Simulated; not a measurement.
## A plane-wave run on SrB₆

The input, for the program (plane waves, PAW):

```yaml
crystal:
  lattice:
    - [4.126495, 0.0, 0.0]
    - [0.0, 4.126495, 0.0]
    - [0.0, 0.0, 4.126495]
  atoms:
    - { symbol: Sr, position: [0.0, 0.0, 0.0] }
    - { symbol: B, position: [0.207, 0.5, 0.5] }
    - { symbol: B, position: [0.5, 0.207, 0.5] }
    - { symbol: B, position: [0.793, 0.5, 0.5] }
    - { symbol: B, position: [0.5, 0.793, 0.5] }
    - { symbol: B, position: [0.5, 0.5, 0.207] }
    - { symbol: B, position: [0.5, 0.5, 0.793] }
  symmetry: { tolerance: 0.0003 }
kpoints:
  mp_grid: { grid: [6, 6, 6], shift: [0, 0, 0] }
  band_path:
    path:
      - [0.0, 0.0, 0.0]
      - [0.0, 0.5, 0.0]
      - [0.5, 0.5, 0.0]
      - [0.0, 0.0, 0.0]
      - [0.5, 0.5, 0.5]
      - [0.0, 0.5, 0.0]
      - [0.5, 0.5, 0.5]
      - [0.5, 0.5, 0.0]
    npoints: 8
magnetization:
  spin_polarized: false
scf:
  occupations: { method: fermi_dirac }
  lower_state_search: "off"
  max_iter: 200
hamiltonian:
  pseudopotentials: { kind: paw }
  xc: pbe
basis:
  ecutwfc: 420
  fft_grid_basis: typed
output:
  forces: true
  stress: true
  eigenvalues: true
  bader: true
  populations: true
  elf: true
  write_potential: true
  volumetric_format: npy
  dos:
    e_range: [-12, 8]
    de: 0.05
    projected: { site_lists: { B: [B], Sr: [Sr] } }
checkpoint:
  read: saved_state
```

The run starts from an earlier solution of this cell. 

Parts of the output:

```
Pseudopotentials: kind: paw
Pseudopotential: Sr, paw, valence charge 10, recommended cutoff 420 eV (normal), Sr.paw
Pseudopotential: B, paw, valence charge 3, recommended cutoff 420 eV (normal), B.paw
Functional definition: PBE
  exchange = pbe_x(kappa = kappa, mu = beta*pi^2/3)
  correlation = pbe_c(beta = beta)
Crystal: 7 atoms, lattice volume = 70.266 Å³
Basis set: ecut = 420 eV, 1357 PW (Γ), exchange–correlation on 60×60×60 points (8 copies of the dense FFT grid, shifted against one another)
Bands: 21, of which v1, the nominal top of the filled ones, is band 14 counted from 1 (13 counted from 0)
Symmetry: 48 space group operations
Space group: Pm-3m (ITA 221), of the structure as read, at distance tolerance 1.2e-3 Å
k-points: 20 of 216
Initial density: read from a saved state, or passed on in memory by an earlier SCF of this step, an earlier step, the calling program or the single point that the run made first
Functional: x = pbe(κ = 0.804, μ = 0.2195), c = pbe(β = 0.0667)
SCF iter   1: F=—  Δρ=5.35e-4  dr2=6.10e-5
SCF iter   2: F=—  Δρ=2.76e-4  dr2=1.60e-5
SCF iter   3: F=—  Δρ=2.18e-5  dr2=3.76e-7
SCF iter   4: F=-4482.7098 eV  Δρ=6.95e-6  dr2=1.83e-8
Free energy (F): -4482.7098 eV
Harris-Foulkes:  -4482.7098 eV  (|F-HF|=4.90e-8)
Internal energy: -4482.7032 eV  (E = F + TS)
E sigma→0 (E₀):  -4482.7065 eV
Entropy (-TS):   -0.0066 eV (-0.942 meV/atom)
Fermi energy:    9.3442 eV
--- Forces (eV/Å), atoms counted from 1 ---
  atom   1  Sr     0.0000     0.0000     0.0000
  atom   2  B     -1.3362     0.0000     0.0000
  atom   3  B      0.0000    -1.3362     0.0000
  atom   4  B      1.3362     0.0000     0.0000
  atom   5  B      0.0000     1.3362     0.0000
  atom   6  B      0.0000     0.0000    -1.3362
  atom   7  B      0.0000     0.0000     1.3362
--- Stress (GPa, compression-positive) ---
        9.9424       0.0000       0.0000
        0.0000       9.9424       0.0000
        0.0000       0.0000       9.9424
  P = ⅓ Tr σ = 9.9424 GPa (99.424 kbar)
--- Löwdin populations: 7 sites ---
  site symbol       q [e]
     0     Sr      8.1027
     1      B      3.2856
     2      B      3.2856
     3      B      3.2856
     4      B      3.2856
     5      B      3.2856
     6      B      3.2856
  spilling = 0.0066 (of n_electrons = 28.0000)
```

Origin: a known structure type with other elements, at an estimated volume, so it need not be a known compound.

Time and hardware: the run behind this (7 atoms in its input) took 45 s of wall time on one thread (processor not recorded). The program was a development build.
